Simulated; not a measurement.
The system is CrTe2.

```
Cr Te
1.0
     0.00000    3.25960    3.25960
     3.25960    0.00000    3.25960
     3.25960    3.25960    0.00000
Cr Te
1 2
Direct
  0.00000 0.00000 0.00000
  0.25000 0.25000 0.25000
  0.75000 0.75000 0.75000
```

The cell comes from a database or a generator and needn't be the stable form of this composition.

Base run:

| Item | Value |
| --- | --- |
| Program | unnamed code |
| Functional | r2SCAN |
| Potentials or basis | built-in PAW |
| Cutoff | 500 eV (not typed: the program's choice for these potentials) |
| k mesh | 5 × 5 × 5 |
| Occupations | gaussian, width 0.05 eV |
| Spin | collinear spin, program default start |
| Fixed moment | 0 μB |
| Hubbard terms | Cr d U = 8 eV |

Its results: pressure 19.4 GPa.

Task: The run is repeated on the same cell with these changes: spin from collinear spin, program default start to no spin polarisation; fixed moment from 0 μB to none. What comes out?

Result: Pressure 14.1 GPa.

Caveats: the PAW data sets come from PBE, with cores solved anew for the run's functional, which leaves a small shift of forces and pressure; the U is typed as a test and isn't derived for this compound; the magnetic or orbital state may not be the lowest (some runs); the total moment is fixed, so each spin has its own Fermi level (some runs); the thresholds are loose for stress (some runs); U without spin polarisation on a metal has little footing (some runs).

Time and hardware: of two timed runs behind this (r2SCAN+U single point; inputs of 3 atoms), the shorter took 3.5 s of wall time and the longer 8.5 min, on 2 threads of Arm Neoverse V2. Launch command: `dft run input.yaml --threads 2 --pin off --max-ram 5632MiB --backend cpu --events-out ev --progress --plain --runs-dir out`. The hosts were shared, so the times are rough. The program was a development build.
